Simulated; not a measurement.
All numbers below come from DFT PBE, scalar-relativistic, plane waves, PAW. Settings: cutoff 420 eV, Γ-centred meshes spaced at most about 0.3 Å⁻¹, and about 0.25 Å⁻¹ or finer for metals (2π included), Gaussian smearing. No spin polarisation.

Each guess is relaxed in cell and atoms at zero pressure, on a coarse mesh first where it starts far from rest and then on a converged one. The steps can't lower the symmetry of the start, but it can rise. Energies are static (0 K, no zero-point motion).

Two unrelaxed guesses for Ge3SbSe:

A.

```xyz
5
Lattice="4.8757 0.0000 0.0000 0.0000 4.8757 0.0000 0.0000 0.0000 4.8105" Properties=species:S:1:pos:R:3 pbc="T T T"
Ge    0.0000    2.4378    0.0000
Ge    2.4378    0.0000    0.0000
Ge    0.0000    0.0000    0.0000
Sb    0.0000    0.0000    2.4052
Se    2.4378    2.4378    2.4052
```

B.

```xyz
5
Lattice="4.4182 0.0000 0.0000 0.0000 4.4182 0.0000 0.0000 0.0000 5.2811" Properties=species:S:1:pos:R:3 pbc="T T T"
Ge    0.0000    2.2091    3.6407
Ge    0.0000    0.0000    0.9963
Ge    2.2091    0.0000    3.6407
Sb    2.2091    2.2091    1.9164
Se    0.0000    0.0000    4.2566
```

Question: Where do they end, and which end is lower?

Answer: B ends lower, by 0.44 eV/atom. A: P4/mmm at 22.9 Å³/atom → P4/mmm at 26.8 Å³/atom; B: P4mm at 20.6 Å³/atom → P4mm at 26.9 Å³/atom. Counting Ge or Sb atoms around Se (for each partner element, those within 1.25 times its shortest distance or 1.15 times the sum of covalent radii, where it is the nearest in units of that sum or under 1.3; a plus sign parts groups by distance over the sum of covalent radii; the shortest distance is added where it exceeds 1.18 times the sum of covalent radii), the end of A has Se 4 from 3.4 Å and the end of B has Se 1+4. The end of A holds Ge–Ge nets (shortest 2.43 Å); in the end of B the shortest Ge–Ge distance is 2.95 Å, near bonding range too. End of A. Conventional cell: a = 4.867 Å, c = 5.663 Å. Around Ge on a site of symmetry mmm lie 2 Ge at 2.43 Å, 4 Ge at 3.44 Å, 4 Sb at 3.73 Å and 4 Se at 3.73 Å; around Sb lie 2 Ge at 2.83 Å, 4 Se at 3.44 Å and 8 Ge at 3.73 Å; Se has 4 Sb at 3.44 Å and 8 Ge at 3.73 Å; 1 more site not described. End of B. Conventional cell: a = 4.768 Å, c = 5.919 Å. Ge on a site of symmetry 2mm has 2 Se at 2.90 Å, 2 Sb at 2.92 Å, 2 Ge at 2.95 Å and 4 Ge at 3.37 Å; Sb has 4 Ge at 2.92 Å and 4 Ge at 3.37 Å; around Se lie 1 Ge at 2.53 Å and 4 Ge at 2.90 Å; 1 more site not described.

Ends held by symmetry can be saddle points. Even the lowest of the cells shown lies +0.26 eV/atom against the elements. Spin–orbit coupling, which can matter for Sb, is left out. Some candidate types were left out of the draw beforehand, so a known form may be missing.
